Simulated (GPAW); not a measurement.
C:

```
C
1.0
     2.61972    0.00000    0.00000
     0.00000    2.61972    0.00000
     0.00000    0.00000    2.61972
C
3
Direct
  0.00000 0.50000 0.50000
  0.50000 0.00000 0.50000
  0.50000 0.50000 0.00000
```

The cell was built by a generator and needn't be a form met in nature.

```yaml
Program: GPAW 26.7.0
Task: relaxation of cell and atoms
Functional: LDA
Potentials_or_basis: the program's PAW data sets (release 1.2.1) made for this functional
Cutoff: 800 eV
Basis: pw
k_mesh: 10 × 10 × 10
Occupations: fermi-dirac, width 0.05 eV
Spin: no spin polarisation
```

At the start: pressure -14.4 GPa; volume 5.99 Å³/atom.

**Question.** How do energy, volume and symmetry change on relaxing?

**Answer.** Over 6 steps the energy falls by 21.9 meV/atom and the volume is 5.59 Å³/atom (-6.7 %); space group Pm-3m (No. 221, to 0.05 Å).

The path:
```
step  energy change (eV)  largest force (eV/Å)  pressure (GPa)  volume (Å³)
   1              0.0000                0.0000          -14.38        17.98
   2             -0.0117                0.0000          -13.85        17.84
   3              0.1455                0.0000           42.88        15.10
   4             -0.0626                0.0000           -4.90        17.04
   5             -0.0657                0.0000           -0.70        16.81
   6             -0.0656                0.0000            0.02        16.77
```

Final structure:
```
CELL_PARAMETERS angstrom
2.55953 0.00000 0.00000
0.00000 2.55953 0.00000
0.00000 0.00000 2.55953
ATOMIC_POSITIONS crystal
C 0.00000 0.50000 0.50000
C 0.50000 0.00000 0.50000
C 0.50000 0.50000 0.00000
```

Caveat: the real-space grid changes only in steps as the cell moves.

Time and hardware: the LDA cell relaxation behind this (3 atoms in its input) took 60 s of wall time on one thread of Arm Neoverse V2. The host was shared, so the time is rough.
